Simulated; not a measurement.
**Structure optimisation: zinc, bcc**

Theory: DFT, LDA (PW92), plane waves (420 eV) with PAW, scalar-relativistic. (PAW data from PBE, frozen cores regenerated.)

k-point mesh 14×14×14, Fermi-Dirac smearing 0.1 eV, no spin polarisation. Cell and atoms relax.

Starting structure:

```
Zn
1.0
    -1.56085    1.56085    1.56085
     1.56085   -1.56085    1.56085
     1.56085    1.56085   -1.56085
Zn
1
Direct
  0.00000 0.00000 0.00000
```

**Question.** The pressure at the start is -7.6 GPa. By how much does the volume change?

**Answer.** From 15.21 to 13.67 Å³ per atom, -10.1 %. The final cell has a = 3.013 Å.

**Question.** How much energy does the relaxation gain?

**Answer.** 41.1 meV per atom.

Time and hardware: the run behind this took 2.4 s of wall time on 2 threads (processor not recorded). The program was a development build.
